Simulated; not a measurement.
# CdO: LDA, GGA and meta-GGA on one cell

How much do pressure and electronic structure of CdO hang on the functional? The cell is held and solved under LDA, PBEsol, r²SCAN.

Method: DFT, scalar-relativistic, functionals as named in each step.

1 further run of the same task is left out (set aside as unsound or not needed).

## 1. The system as given

The structure is cubic, space group Pm-3m (No. 221). The conventional cell has a = 2.933 Å, b = 2.933 Å, c = 2.933 Å, α = 90.00°, β = 90.00°, γ = 90.00°. Cd (site symmetry m-3m) has 8 O at 2.54 Å as nearest neighbours. O (site symmetry m-3m) is surrounded by 8 Cd at 2.54 Å.

As a file:

```
Cd O
1.0
     2.93253    0.00000    0.00000
     0.00000    2.93253    0.00000
     0.00000    0.00000    2.93253
Cd O
1 1
Direct
  0.00000 0.00000 0.00000
  0.50000 0.50000 0.50000
```

Atoms are numbered in the order of the input: Cd1, O2.

## 2. LDA, LAPW

The input, input.yaml:

```yaml
crystal:
  lattice:
    - [2.9325338615, 0.0, 0.0]
    - [0.0, 2.9325338615, 0.0]
    - [0.0, 0.0, 2.9325338615]
  atoms:
    - { symbol: Cd, position: [0.0, 0.0, 0.0] }
    - { symbol: O, position: [0.5, 0.5, 0.5] }
kpoints:
  mp_grid: { grid: [13, 13, 13] }
  band_path:
    path:
      - [0.0, 0.0, 0.0]
      - [0.0, 0.5, 0.0]
      - [0.5, 0.5, 0.0]
      - [0.0, 0.0, 0.0]
      - [0.5, 0.5, 0.5]
      - [0.0, 0.5, 0.0]
      - [0.5, 0.5, 0.5]
      - [0.5, 0.5, 0.0]
    npoints: 5
scf:
  occupations: { method: fermi_dirac, width: 0.03 }
hamiltonian:
  xc: lda
  pseudopotentials: { kind: all_electron, lapw: { basis_error: 0.00025 } }
output:
  forces: true
  stress: true
  eigenvalues: true
```

On the command line:

```
dft run input.yaml --threads 1 --pin off --max-ram 2048MiB --backend cpu --events-out ev --progress --plain --runs-dir out
```

The log of the run, shortened:

```text
LAPW: plane waves up to 8.855 Å⁻¹, error target 2.5e-4 eV per atom; small_component_spin mean_spin; O in spheres of 1.141 Å, 6 of its electrons in bands, Dirac shells []; Cd in spheres of 1.398 Å, 30 of its electrons in bands, Dirac shells []
[...]
Pseudopotentials: kind: all_electron
Pseudopotential: Cd, LAPW, valence charge 30, Koelling and Harmon's equation, gaussian nucleus
Pseudopotential: O, LAPW, valence charge 6, Koelling and Harmon's equation, gaussian nucleus
Functional definition: SPW92
[...]
Crystal: 2 atoms, lattice volume = 25.219 Å³
Basis set: ecut = 298.7745850249547 eV, 305 PW (Γ), exchange–correlation at level 2
Bands: 22, of which v1, the nominal top of the filled ones, is band 18 counted from 1 (17 counted from 0)
Symmetry: 48 space group operations
Space group: Pm-3m (ITA 221), of the structure as read, at distance tolerance 2.9e-5 Å
k-points: 84 of 2197
[...]
SCF iter   1: F=—  HF=-154135.914184 eV  |F-HF|=—  |Δ(HF+E_count)|=         —  Δρ=8.99e-2  dr2=3.16e0  ethr=8.79e-3  ⟨swp⟩=2.0  Hψ=11000  notcnv=0
[...]
the basis was enlarged: its passes take 279.0 KiB over the memory plan, 1 of 1 planned eigensolver slots
[...]
SCF iter   7: F=-154134.013968 eV  HF=-154134.013969 eV  |F-HF|=6.78e-8  |Δ(HF+E_count)|=   3.39e-7  Δρ=1.39e-5  dr2=5.13e-8  ethr=2.37e-9  ⟨swp⟩=2.6  Hψ=5493  notcnv=0
[...]
NSCF: frozen V_eff on 36 k-points
SCF converged after 7 iterations
Free energy (F): -154134.013968 eV
[...]
E sigma→0 (E₀):  -154134.013557 eV
Entropy (-TS):   -0.000822 eV (-0.411 meV/atom)
Fermi energy:    13.956565 eV
[...]
--- Forces (eV/Å), atoms counted from 1 ---
  atom   1  Cd    -0.00000000     0.00000000     0.00000000
  atom   2  O      0.00000000     0.00000000    -0.00000000
[...]
--- Stress (GPa, compression-positive) ---
      -12.327715       0.000000       0.000000
        0.000000     -12.327715       0.000000
        0.000000       0.000000     -12.327715
  P = ⅓ Tr σ = -12.3277 GPa (-123.277 kbar)
--- Band table (eV; the first three rows and the last of 84) ---
  k-point 0: bands = ["-374.7786", "-374.7786", "-374.7674", "-374.7674", "-374.7674", "-86.9586", "-48.1058", "-48.1058", "-48.1058", "-2.9779", "5.7967", "5.7967", "7.3690", "7.3690", "7.3690", "12.2589", "12.8710", "12.8710", "12.8710", "27.9325", "27.9325", "29.3985"]
[...]
```

Wall time 20 s (1 thread of Arm Neoverse V1, shared host); peak memory 0.42 GiB.

Read from it: pressure -12.33 GPa; no gap.

## 3. LDA, PAW

Edit input.yaml of step 2 so:

```diff
@@ -25,3 +25,3 @@
   xc: lda
-  pseudopotentials: { kind: all_electron, lapw: { basis_error: 0.00025 } }
+  pseudopotentials: { kind: paw }
 output:
@@ -30 +30,2 @@
   eigenvalues: true
+  efg: { contact_densities: true }
```

On the command line:

```
dft run input.yaml --threads 1 --pin off --max-ram 2048MiB --backend cpu --events-out ev --progress --plain --runs-dir out
```

The log of the run, shortened:

```text
Cd: output.efg is read without spin–orbit coupling, which moves field gradients at and beside such atoms by some per cent and up to a factor of two; PAW files take it under magnetization.noncollinear and magnetization.spin_orbit
[...]
Pseudopotentials: kind: paw
Pseudopotential: Cd, paw, valence charge 20, recommended cutoff 420 eV (normal)
Pseudopotential: O, paw, valence charge 6, recommended cutoff 420 eV (normal)
[... 1 set-up line as earlier in the session ...]
[...]
Crystal: 2 atoms, lattice volume = 25.219 Å³
Basis set: ecut = 420 eV, 485 PW (Γ)
Bands: 17, of which v1, the nominal top of the filled ones, is band 13 counted from 1 (12 counted from 0)
[... 2 set-up lines as earlier in the session ...]
k-points: 84 of 2197
[...]
  atom   1  Cd    -0.00000000     0.00000000    -0.00000000
  atom   2  O      0.00000000    -0.00000000     0.00000000
[...]
--- Stress (GPa, compression-positive) ---
      -12.385870      -0.000000       0.000000
       -0.000000     -12.385870       0.000000
        0.000000       0.000000     -12.385870
  P = ⅓ Tr σ = -12.3859 GPa (-123.859 kbar)
--- PAW observables at the nuclei: V_zz in 10²¹ V/m², potentials from the cell's mean, atoms counted from 1 ---
  atom   1  Cd V_zz =    +0.000000   η = 0.0000   by run symmetry: forbidden
            electrostatic potential = -7710.463057 V   contact ρ = 1031684.390334 e/Å³
  atom   2  O  V_zz =    +0.000000   η = 0.0000   by run symmetry: forbidden
            electrostatic potential = -629.065055 V   contact ρ = 2129.532641 e/Å³
--- Band table (eV; the first three rows and the last of 84) ---
  k-point 0: bands = ["-88.0052", "-49.1406", "-49.1406", "-49.1406", "-3.9886", "4.7836", "4.7836", "6.3546", "6.3546", "6.3546", "11.2477", "11.8609", "11.8609", "11.8609", "26.9256", "26.9256", "28.3829"]
[...]
```

Wall time 3.8 s (1 thread of Arm Neoverse V1, shared host); peak memory 0.33 GiB.

This run gives: pressure -12.39 GPa; no gap.

## 4. PBEsol, LAPW

Edit input.yaml of step 3 so:

```diff
@@ -24,4 +24,4 @@
 hamiltonian:
-  xc: lda
-  pseudopotentials: { kind: paw }
+  xc: pbesol
+  pseudopotentials: { kind: all_electron, lapw: { basis_error: 0.00025 } }
 output:
@@ -30,2 +30 @@
   eigenvalues: true
-  efg: { contact_densities: true }
```

On the command line:

```
dft run input.yaml --threads 1 --pin off --max-ram 2048MiB --backend cpu --events-out ev --progress --plain --runs-dir out
```

The log of the run, shortened:

```text
LAPW: plane waves up to 8.857 Å⁻¹, error target 2.5e-4 eV per atom; small_component_spin mean_spin; O in spheres of 1.141 Å, 6 of its electrons in bands, Dirac shells []; Cd in spheres of 1.398 Å, 30 of its electrons in bands, Dirac shells []
[...]
[... 3 set-up lines as earlier in the session ...]
Functional definition: PBEsol
[...]
Crystal: 2 atoms, lattice volume = 25.219 Å³
Basis set: ecut = 298.8968043164443 eV, 305 PW (Γ), exchange–correlation at level 2
Bands: 22, of which v1, the nominal top of the filled ones, is band 18 counted from 1 (17 counted from 0)
[... 2 set-up lines as earlier in the session ...]
k-points: 84 of 2197
[...]
the basis was enlarged: its passes take 421.8 KiB over the memory plan, 1 of 1 planned eigensolver slots
[...]
SCF iter   7: F=-154205.654661 eV  HF=-154205.654661 eV  |F-HF|=1.84e-8  |Δ(HF+E_count)|=   2.44e-6  Δρ=1.18e-5  dr2=2.79e-8  ethr=4.61e-9  ⟨swp⟩=2.2  Hψ=5402  notcnv=0
[...]
NSCF: frozen V_eff on 36 k-points
SCF converged after 7 iterations
Free energy (F): -154205.654661 eV
[...]
E sigma→0 (E₀):  -154205.654278 eV
Entropy (-TS):   -0.000766 eV (-0.383 meV/atom)
Fermi energy:    14.208045 eV
[...]
--- Forces (eV/Å), atoms counted from 1 ---
  atom   1  Cd    -0.00000000    -0.00000000    -0.00000000
  atom   2  O      0.00000000     0.00000000     0.00000000
[...]
--- Stress (GPa, compression-positive) ---
       -7.010415       0.000000       0.000000
        0.000000      -7.010415       0.000000
        0.000000       0.000000      -7.010415
  P = ⅓ Tr σ = -7.0104 GPa (-70.104 kbar)
--- Band table (eV; the first three rows and the last of 84) ---
[... band rows left out ...]
[...]
```

It took 20 s on 1 thread of Arm Neoverse V1, shared host; peak memory 0.42 GiB.

This run gives: pressure -7.01 GPa; no gap.

## 5. PBEsol, PAW

Edit input.yaml of step 4 so:

```diff
@@ -25,3 +25,3 @@
   xc: pbesol
-  pseudopotentials: { kind: all_electron, lapw: { basis_error: 0.00025 } }
+  pseudopotentials: { kind: paw }
 output:
@@ -30 +30,2 @@
   eigenvalues: true
+  efg: { contact_densities: true }
```

On the command line:

```
dft run input.yaml --threads 1 --pin off --max-ram 2048MiB --backend cpu --events-out ev --progress --plain --runs-dir out
```

The log of the run, shortened:

```text
Cd: output.efg is read without spin–orbit coupling, which moves field gradients at and beside such atoms by some per cent and up to a factor of two; PAW files take it under magnetization.noncollinear and magnetization.spin_orbit
[...]
[... 4 set-up lines as earlier in the session ...]
[...]
Crystal: 2 atoms, lattice volume = 25.219 Å³
Basis set: ecut = 420 eV, 485 PW (Γ), exchange–correlation on 40×40×40 points (8 copies of the dense FFT grid, shifted against one another)
Bands: 17, of which v1, the nominal top of the filled ones, is band 13 counted from 1 (12 counted from 0)
[... 2 set-up lines as earlier in the session ...]
k-points: 84 of 2197
[...]
  atom   1  Cd    -0.00000000     0.00000000    -0.00000000
  atom   2  O      0.00000000    -0.00000000     0.00000000
[...]
--- Stress (GPa, compression-positive) ---
       -7.026078       0.000000       0.000000
       -0.000000      -7.026078       0.000000
        0.000000       0.000000      -7.026078
  P = ⅓ Tr σ = -7.0261 GPa (-70.261 kbar)
--- PAW observables at the nuclei: V_zz in 10²¹ V/m², potentials from the cell's mean, atoms counted from 1 ---
  atom   1  Cd V_zz =    +0.000000   η = 0.0000   by run symmetry: forbidden
            electrostatic potential = -7710.585982 V   contact ρ = 1034341.526268 e/Å³
  atom   2  O  V_zz =    -0.000000   η = 0.0000   by run symmetry: forbidden
            electrostatic potential = -629.033712 V   contact ρ = 2148.151473 e/Å³
--- Band table (eV; the first three rows and the last of 84) ---
  k-point 0: bands = ["-87.8754", "-48.9656", "-48.9656", "-48.9656", "-3.9311", "5.0304", "5.0304", "6.5928", "6.5928", "6.5928", "11.5213", "12.1217", "12.1217", "12.1217", "27.1312", "27.1312", "28.7698"]
[...]
```

Wall time 3.9 s (1 thread of Arm Neoverse V1, shared host); peak memory 0.34 GiB.

In short: pressure -7.03 GPa; no gap.

## 6. r²SCAN, LAPW

Edit input.yaml of step 5 so:

```diff
@@ -24,4 +24,4 @@
 hamiltonian:
-  xc: pbesol
-  pseudopotentials: { kind: paw }
+  xc: r2scan
+  pseudopotentials: { kind: all_electron, lapw: { basis_error: 0.00025 } }
 output:
@@ -30,2 +30 @@
   eigenvalues: true
-  efg: { contact_densities: true }
```

On the command line:

```
dft run input.yaml --threads 1 --pin off --max-ram 2048MiB --backend cpu --events-out ev --progress --plain --runs-dir out
```

The log of the run, shortened:

```text
LAPW: plane waves up to 8.864 Å⁻¹, error target 2.5e-4 eV per atom; small_component_spin mean_spin; O in spheres of 1.142 Å, 6 of its electrons in bands, Dirac shells []; Cd in spheres of 1.397 Å, 30 of its electrons in bands, Dirac shells []
[...]
[... 3 set-up lines as earlier in the session ...]
Functional definition: r2SCAN
[...]
Crystal: 2 atoms, lattice volume = 25.219 Å³
Basis set: ecut = 299.32680107826025 eV, 305 PW (Γ), exchange–correlation at level 3
Bands: 22, of which v1, the nominal top of the filled ones, is band 18 counted from 1 (17 counted from 0)
[... 2 set-up lines as earlier in the session ...]
k-points: 84 of 2197
[...]
the basis was enlarged: its passes take 2.4 MiB over the memory plan, 1 of 1 planned eigensolver slots
[...]
SCF iter   8: F=-154305.550277 eV  HF=-154305.550277 eV  |F-HF|=4.19e-9  |Δ(HF+E_count)|=   4.31e-7  Δρ=1.90e-6  dr2=8.62e-10  dr2_τ=1.73e-10  ethr=6.68e-10  ⟨swp⟩=3.0  Hψ=5757  notcnv=0
[...]
NSCF: frozen V_eff on 36 k-points
SCF converged after 8 iterations
Free energy (F): -154305.550277 eV
[...]
E sigma→0 (E₀):  -154305.549953 eV
Entropy (-TS):   -0.000648 eV (-0.324 meV/atom)
Fermi energy:    14.096822 eV
[...]
--- Forces (eV/Å), atoms counted from 1 ---
  atom   1  Cd     0.00000000    -0.00000000     0.00000000
  atom   2  O     -0.00000000     0.00000000     0.00000000
[...]
--- Stress (GPa, compression-positive) ---
       -6.206890       0.000000      -0.000000
        0.000000      -6.206890       0.000000
       -0.000000       0.000000      -6.206890
  P = ⅓ Tr σ = -6.2069 GPa (-62.069 kbar)
--- Band table (eV; the first three rows and the last of 84) ---
[... band rows left out ...]
[...]
```

Run time: 26 s. Hardware: 1 thread of Arm Neoverse V1, shared host; peak memory 0.51 GiB.

Read from it: pressure -6.21 GPa; no gap.

## 7. r²SCAN, PAW

Edit input.yaml of step 6 so:

```diff
@@ -25,3 +25,3 @@
   xc: r2scan
-  pseudopotentials: { kind: all_electron, lapw: { basis_error: 0.00025 } }
+  pseudopotentials: { kind: paw }
 output:
@@ -30 +30,6 @@
   eigenvalues: true
+  efg: { contact_densities: true }
+  write_density: true
+  write_potential: true
+  elf: true
+  volumetric_format: npy
```

On the command line:

```
dft run input.yaml --threads 1 --pin off --max-ram 2048MiB --backend cpu --events-out ev --progress --plain --runs-dir out
```

The log of the run, shortened:

```text
Cd: output.efg is read without spin–orbit coupling, which moves field gradients at and beside such atoms by some per cent and up to a factor of two; PAW files take it under magnetization.noncollinear and magnetization.spin_orbit
[...]
[... 1 set-up line as earlier in the session ...]
Pseudopotential: Cd, paw, valence charge 20, recommended cutoff 500 eV (meta_gga)
Pseudopotential: O, paw, valence charge 6, recommended cutoff 500 eV (meta_gga)
[... 1 set-up line as earlier in the session ...]
[...]
Crystal: 2 atoms, lattice volume = 25.219 Å³
Basis set: ecut = 500 eV, 619 PW (Γ), exchange–correlation on 96×96×96 points (64 copies of the dense FFT grid, shifted against one another)
Bands: 17, of which v1, the nominal top of the filled ones, is band 13 counted from 1 (12 counted from 0)
[... 2 set-up lines as earlier in the session ...]
k-points: 84 of 2197
[...]
  atom   1  Cd    -0.00000000     0.00000000     0.00000000
  atom   2  O      0.00000000    -0.00000000     0.00000000
[...]
--- Stress (GPa, compression-positive) ---
       -6.210040      -0.000000       0.000000
        0.000000      -6.210040       0.000000
        0.000000       0.000000      -6.210040
  P = ⅓ Tr σ = -6.2100 GPa (-62.100 kbar)
--- PAW observables at the nuclei: V_zz in 10²¹ V/m², potentials from the cell's mean, atoms counted from 1 ---
  atom   1  Cd V_zz =    +0.000000   η = 0.0000   by run symmetry: forbidden
            electrostatic potential = -7710.531013 V   contact ρ = 1035181.047794 e/Å³
  atom   2  O  V_zz =    -0.000000   η = 0.0000   by run symmetry: forbidden
            electrostatic potential = -629.749099 V   contact ρ = 2155.814746 e/Å³
--- Band table (eV; the first three rows and the last of 84) ---
  k-point 0: bands = ["-90.9914", "-51.1493", "-51.1493", "-51.1493", "-5.0262", "4.5635", "4.5635", "6.0754", "6.0754", "6.0754", "11.9688", "12.0252", "12.0252", "12.0252", "27.9718", "27.9718", "29.8509"]
[...]
```

It took 8.8 s on 1 thread of Arm Neoverse V1, shared host; peak memory 0.39 GiB.

In short: pressure -6.21 GPa; no gap.

## 8. Functionals side by side

| run | pressure (GPa) | SCF cycles, all passes | time |
| --- | --- | --- | --- |
| LDA, LAPW | -12.33 | 7 | 20 s |
| LDA, PAW | -12.39 | 6 | 3.8 s |
| PBEsol, LAPW | -7.01 | 7 | 20 s |
| PBEsol, PAW | -7.03 | 6 | 3.9 s |
| r²SCAN, LAPW | -6.21 | 8 | 26 s |
| r²SCAN, PAW | -6.21 | 7 | 8.8 s |

## 9. Results

| quantity | value |
| --- | --- |
| pressure, LDA (LAPW) | -12.33 GPa |
| pressure, PBEsol (LAPW) | -7.01 GPa |
| pressure, r²SCAN (LAPW) | -6.21 GPa |

At the same cell the pressure rises in the order LDA (-12.3 GPa) < PBEsol (-7.0 GPa) < r²SCAN (-6.2 GPa) (LAPW): the lower it is, the smaller the cell that the functional wants. Over the pairs set side by side here (LDA, PBEsol, r²SCAN), PAW stays within 0.06 GPa of LAPW.
